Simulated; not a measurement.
Method: DFT PBE, scalar-relativistic, plane waves, PAW. All cells share a 420 eV cutoff and Γ-centred k meshes spaced at most about 0.3 Å⁻¹ (about 0.25 or finer for metals, 2π included). No spin polarisation.

Each guess is relaxed in cell and atoms at zero pressure, on a coarse mesh first where it starts far from rest and then on a converged one. The steps can't lower the symmetry of the start, but it can rise. Energies are static (0 K, no zero-point motion).

Two unrelaxed guesses for ScSi₂O₃:

A.

```xyz
12
Lattice="4.6822 0.0000 0.0000 -2.3411 4.0549 0.0000 0.0000 0.0000 7.8056" Properties=species:S:1:pos:R:3 pbc="T T T"
Sc    0.0000    0.0000    0.0000
Sc    0.0000    0.0000    3.9028
Si    2.3411    1.3516    7.2992
Si    0.0000    2.7033    0.5064
Si    0.0000    2.7033    3.3964
Si    2.3411    1.3516    4.4092
O     0.0000    1.3945    5.8542
O     1.1334    3.3576    5.8542
O    -1.1334    3.3576    5.8542
O     2.3411    2.6604    1.9514
O     1.2077    0.6973    1.9514
O     3.4744    0.6973    1.9514
```

B.

```xyz
6
Lattice="5.2534 0.0000 0.0000 -2.6267 4.5496 0.0000 0.0000 0.0000 3.0094" Properties=species:S:1:pos:R:3 pbc="T T T"
Sc    0.0000    0.0000    0.0000
Si    0.0000    3.0331    0.0000
Si    2.6267    1.5165    0.0000
O     2.6267    0.0000    1.5047
O     1.3134    2.2748    1.5047
O    -1.3134    2.2748    1.5047
```

Problem. Where do they end, and which end is lower?

Solution. A ends lower, by 1.06 eV/atom. A: P6_3/mmc at 12.3 Å³/atom → P6_3/mmc at 12.7 Å³/atom; B: P6/mmm at 12.0 Å³/atom → P6/mmm at 11.8 Å³/atom. The shortest distance is 1.83 Å (Si–O) in the end of A and 2.12 Å (Si–O) in the end of B. The end of A holds Si–Si pairs (shortest 2.34 Å); in the end of B the shortest Si–Si distance is 2.98 Å. End of A. Conventional cell: a = 5.113 Å, c = 6.746 Å. Around Sc lie 6 O at 2.29 Å and 6 Si at 3.00 Å; Si has 3 O at 1.83 Å, 1 Si at 2.34 Å and 3 Sc at 3.00 Å; around O lie 2 Si at 1.83 Å and 2 Sc at 2.29 Å. End of B. Conventional cell: a = 5.241 Å, c = 2.975 Å. Sc is surrounded by 2 Sc at 2.98 Å, 12 O at 3.01 Å and 6 Si at 3.03 Å; around Si lie 6 O at 2.12 Å, 5 Si at 2.98–3.03 Å and 3 Sc at 3.03 Å; O has 4 Si at 2.12 Å, 4 O at 2.62 Å, 2 O at 2.98 Å and 4 Sc at 3.01 Å.

Ends held by symmetry can be saddle points. Neither end is the lowest form computed: that has space group R-3m (No. 166) and lies 194 meV/atom below the better end. In P6/mmm an odd number of electrons in the primitive cell allows no gap without spin; a larger cell or a magnetic state could open one. A magnetic state wasn't ruled out in cells without spin, among them P6/mmm. Some candidate types were left out of the draw beforehand, so a known form may be missing.
